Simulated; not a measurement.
All numbers below come from DFT PBE, scalar-relativistic, plane waves, PAW. All cells share a 420 eV cutoff and Γ-centred k meshes spaced about 0.3 Å⁻¹ or finer (0.25 for metals, 2π included). No spin polarisation.

Relaxed structures of Zr2OF2, with energies over the first row. Coordination counts F or O atoms around Zr (for each partner element, those within 1.25 times its shortest distance or 1.15 times the sum of covalent radii, where it is the nearest in units of that sum or under 1.3; a plus sign parts groups by distance over the sum of covalent radii; a slash parts the counts of unlike sites).

```csv
#,form,sites,V (Å³/atom),coordination,ΔE (meV/atom)
1,P3m1,"Zr 1a, 1b; O 1b; F 1c, 1a",15.8,Zr 1+3/3+3,0
2,P-3m1,Zr 2d; O 1a; F 2c,15.3,Zr 6,119
```

A further structure, relaxed alike:

```
Zr O F
1.0
     3.95058    0.00000    0.00000
     0.00000    3.32805    0.00000
    -1.16926    0.00000    5.46881
Zr O F
2 1 2
Direct
  0.78659 0.00000 0.17633
  0.10639 0.50000 0.80117
  0.25779 0.00000 0.04832
  0.17048 0.00000 0.54449
  0.68615 0.50000 0.43874
```

Problem. Place it among the others.

Solution. It falls between rows 1 and 2, 18 meV/atom above row 1, with space group Pm (No. 6) and 14.4 Å³/atom. Counting F or O atoms around Zr, this cell has Zr 5 and row 1 has Zr 1+3/3+3. Around Zr on its first site lie 2 O at 2.06–2.13 Å, 3 F at 2.29–2.31 Å and 4 Zr at 3.14–3.33 Å; Zr on its second site is surrounded by 2 O at 2.17 Å, 3 F at 2.25–2.34 Å and 4 Zr at 3.14–3.33 Å; around O lie 4 Zr at 2.06–2.17 Å and 4 F at 2.77–2.98 Å; F on its first site has 3 Zr at 2.25–2.29 Å, 2 F at 2.51 Å, 2 O at 2.77–2.87 Å and 2 F at 2.79 Å; 1 more site not described.

No dispersion correction is applied, so the spacing and binding between layers, chains or molecules are poorly described (P3m1, P-3m1), and this can change margins and order among such cells. Trial moments fell under 0.15 μB along the way in P3m1; another start might hold them. With atoms moved at random, row 1 came back. Row 2 and the further cell had no clear such test and can be saddle points.

Wall times, where recorded: PBE single point (5 atoms), 11 s on one thread; PBE cell relaxation (3 runs, 5 atoms), 92 s to 2.9 min each on one thread; PBE phonon run, 4.3 min on 3 threads. They ran on Intel Xeon Platinum 8259CL (Skylake/Cascade Lake). Launch command of the longest: `dft run input.yaml --threads 3 --pin off --max-ram 7680MiB --backend cpu --events-out ev --progress --plain --runs-dir out`. The times give a sense of scale, and aren't a controlled comparison. The hosts were shared with other jobs. The program was a development build.
